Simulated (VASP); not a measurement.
TlBr, 8 atoms in the cell. The typed cell holds 8 atoms: a = 8.603 Å, b = 7.817 Å, c = 3.951 Å, α = 92.06°, β = 93.03°, γ = 63.05°. The cell was built by a generator and needn't be a form met in nature.

| Quantity | Value |
| --- | --- |
| Program | VASP 6.6.1 |
| Task | single point |
| Functional | PBE |
| Potentials or basis | VASP PAW PBE potentials, release 64 (Tl_d, Br) |
| Cutoff | 520 eV |
| k mesh | 2 × 2 × 4 |
| Occupations | gaussian, width 0.1 eV |
| Spin | no spin polarisation |
| Dipole correction | no |
| Further INCAR settings | ALGO = Fast; EDIFF = 1e-07; NBANDS = 50 |

Potentials or basis: VASP PAW PBE potentials, release 64 (Tl_d, Br).

Run with:

```console
$ cat potpaw_PBE.64/Tl_d/POTCAR potpaw_PBE.64/Br/POTCAR > POTCAR
$ mpirun -np 1 vasp_std > vasp.out
```

Hardware: 1 thread of Intel(R) Xeon(R) Platinum 8259CL CPU @ 2.50GHz (Skylake/Cascade Lake), with other jobs on the host.

Problem. Estimate the wall time of this run.

Solution. It took 3.6 min on 1 thread of Intel(R) Xeon(R) Platinum 8259CL CPU @ 2.50GHz (Skylake/Cascade Lake) (shared host), peak memory 0.39 GiB. Counts: scf iterations 16, k points 12.
